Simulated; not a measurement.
**ReP in the NiAs-type structure**

Level of theory: DFT, PBE, scalar-relativistic, no spin polarisation; plane waves to 420 eV with PAW datasets, 10×10×8 k-mesh, Gaussian smearing of 0.05 eV. The datasets are the program's generated set soft_2.

```xyz
4
Lattice="3.7487 0.0000 0.0000 -1.8743 3.2464 0.0000 0.0000 0.0000 5.0802" Properties=species:S:1:pos:R:3 pbc="T T T"
Re    0.0000    0.0000    0.0000
Re    0.0000    0.0000    2.5401
P     0.0000    2.1643    1.2700
P     1.8743    1.0821    3.8101
```

This is a trial structure made by placing the elements on a prototype's sites, so it needn't be the stable form.

The cell has space group P6_3/mmc (read at 0.01 Å). In it the stress is 0.00, 0.00, 0.00, 0.00, 0.00, 0.00 GPa and the largest force component 0.000 eV/Å. Each change below starts from this cell, without further relaxation. Stress is in GPa, positive in compression, in the order xx, yy, zz, yz, xz, xy; energies are counted from the cell above and are free energies with the smearing's entropy, which match forces and stress in a metal.

Problem. What happens when atom 2 (Re) is moved by 0.02 Å along z?

Solution. The energy changes by 2.1 meV per cell, and the force on it along the shift is -0.225 eV/Å (−F/u = 11.26 eV/Å²). Stress: 0.02, 0.02, 0.08, 0.00, 0.00, 0.00.
| atom | Fx (eV/Å) | Fy | Fz |
| --- | --- | --- | --- |
| Re1 | 0.000 | 0.000 | 0.210 |
| Re2 | 0.000 | 0.000 | -0.225 |
| P3 | 0.000 | 0.000 | 0.008 |
| P4 | 0.000 | 0.000 | 0.008 |
In a harmonic crystal the energy would rise by −½F·u = ½ × 11.26 × 0.02² eV = 2.3 meV, close to the run's value; the rest is anharmonic or numerical.

Problem. What happens when atom 2 (Re) is moved by 0.05 Å along z?

Solution. The energy changes by 15.5 meV per cell, and the force on it along the shift is -0.670 eV/Å (−F/u = 13.41 eV/Å²). Stress: 0.15, 0.15, 0.54, 0.00, 0.00, 0.00.
| atom | Fx (eV/Å) | Fy | Fz |
| --- | --- | --- | --- |
| Re1 | 0.000 | 0.000 | 0.630 |
| Re2 | 0.000 | 0.000 | -0.670 |
| P3 | 0.000 | 0.000 | 0.017 |
| P4 | 0.000 | 0.000 | 0.023 |
In a harmonic crystal the energy would rise by −½F·u = ½ × 13.41 × 0.05² eV = 16.8 meV, close to the run's value; the rest is anharmonic or numerical.

Problem. What stress follows from an engineering strain of 2 % in yz, atoms carried along?

Solution. -0.01, 0.20, 0.09, -2.26, 0.00, 0.00 GPa; the energy changes by 8.7 meV per cell.
The change of the stress over the strain gives a clamped-atom stiffness of about 113 GPa for this component.
In a harmonic crystal the energy would rise by V(½Cε² − σ₀ε), with σ₀ the stress of the unstrained cell, = 8.7 meV, which matches.

Problem. A single strain component, atoms carried along, gave the stress -1.39, -2.81, -1.73, 0.00, 0.00, 0.00. Which component, and about how large?

Solution. An engineering strain of 1 % in yy; the energy changes by 5.4 meV per cell.

Problem. All atoms and the cell are disturbed at random:
```
CELL_PARAMETERS angstrom
3.76563 0.02590 -0.00307
-1.86039 3.23369 -0.02068
-0.00416 -0.03476 5.08683
ATOMIC_POSITIONS crystal
Re 0.02486 0.03730 0.03102
Re 0.96803 0.94586 0.51990
P 0.30402 0.62657 0.24029
P 0.70309 0.39027 0.70879
```
Give the energy change, the stress and the forces.

Solution. 1339.8 meV per cell; stress -11.71, 33.54, 15.75, -7.00, -0.04, -2.81 GPa.
```tsv
atom	Fx (eV/Å)	Fy	Fz
Re1	-0.143	-2.497	-1.578
Re2	-0.089	5.407	-1.662
P3	0.448	3.564	0.275
P4	-0.216	-6.474	2.965
```

Problem. All atoms and the cell are disturbed at random:
```xyz
4
Lattice="3.7511 -0.0259 -0.0054 -1.8980 3.2640 0.0295 -0.0073 0.0419 5.0541" Properties=species:S:1:pos:R:3 pbc="T T T"
Re   -0.0182    0.1908    0.0060
Re    0.1601   -0.1741    2.5761
P    -0.0501    2.3289    1.1691
P     1.7504    0.9554    3.8539
```
Give the energy change, the stress and the forces.

Solution. 699.1 meV per cell; stress 12.84, -0.45, 13.13, -1.48, -2.56, 3.02 GPa.
```tsv
atom	Fx (eV/Å)	Fy	Fz
Re1	-1.385	-0.481	1.362
Re2	-1.811	-0.140	-0.432
P3	0.676	-1.309	0.490
P4	2.520	1.930	-1.420
```

These numbers lack spin–orbit coupling.

Cost: 7 timed runs behind this (PBE single point; inputs of 4 atoms) needed 4.3 to 26 s of wall time each (median 6.9 s), on 2 threads of Arm Neoverse V2. Launch command: `dft run input.yaml --threads 2 --pin off --max-ram 2662MiB --backend cpu --events-out ev --progress --plain --runs-dir out`. The hosts were shared with other jobs. The program was a development build.
